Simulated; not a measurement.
Computed with DFT PBE, scalar-relativistic, plane waves, PAW. All cells share a 420 eV cutoff and Γ-centred k meshes spaced at most about 0.3 Å⁻¹ (about 0.25 or finer for metals, 2π included). No spin polarisation.

Each guess is relaxed in cell and atoms at zero pressure, on a coarse mesh first where it starts far from rest and then on a converged one. The steps can't lower the symmetry of the start, but it can rise. Energies are static (0 K, no zero-point motion).

Two unrelaxed guesses for CaSb4:

A.

```xyz
5
Lattice="4.2798 -2.2418 0.0000 4.2798 2.2418 0.0000 -2.3486 0.0000 7.4023" Properties=species:S:1:pos:R:3 pbc="T T T"
Ca    4.2798    0.0000    0.0000
Sb    1.4722    0.0000    4.5408
Sb    6.9263    0.0000    0.8397
Sb   -0.7154    0.0000    6.5626
Sb    4.7387    0.0000    2.8614
```

B.

```xyz
5
Lattice="-3.3290 3.3290 3.3290 3.3290 -3.3290 3.3290 3.3290 3.3290 -3.3290" Properties=species:S:1:pos:R:3 pbc="T T T"
Ca    0.0000    0.0000    0.0000
Sb    1.6645    1.6645   -1.6645
Sb    1.6645   -1.6645    1.6645
Sb   -1.6645    1.6645    1.6645
Sb    1.6645    1.6645    1.6645
```

Task: Where do they end, and which end is lower?

Result: A ends lower, by 266 meV/atom. A: C2/m at 28.4 Å³/atom → C2/m at 34.2 Å³/atom; B: Im-3m at 29.5 Å³/atom → Im-3m at 32.7 Å³/atom. Counting Sb atoms around Ca (those within 1.25 times the shortest such distance or 1.15 times the sum of covalent radii), the end of A and the end of B both have Ca 8. The end of A holds Sb–Sb chains (shortest 2.92 Å); in the end of B the shortest Sb–Sb distance is 3.45 Å. End of A. Conventional cell: a = 10.091 Å, b = 4.265 Å, c = 9.191 Å, β = 120.2°. Ca has 6 Sb at 3.25–3.31 Å, 2 Sb at 3.59 Å and 2 Ca at 4.27 Å; Sb on its first site is surrounded by 3 Sb at 2.92 Å, 2 Sb at 3.54 Å and 1 Ca at 3.59 Å; around Sb on its second site lie 2 Sb at 2.92 Å, 3 Ca at 3.25–3.31 Å and 2 Sb at 3.61 Å. End of B. Conventional cell: a = 6.891 Å. Ca is surrounded by 8 Sb at 2.98 Å; Sb has 2 Ca at 2.98 Å and 6 Sb at 3.45 Å.

Ends held by symmetry can be saddle points. Spin–orbit coupling, which can matter for Sb, is left out.
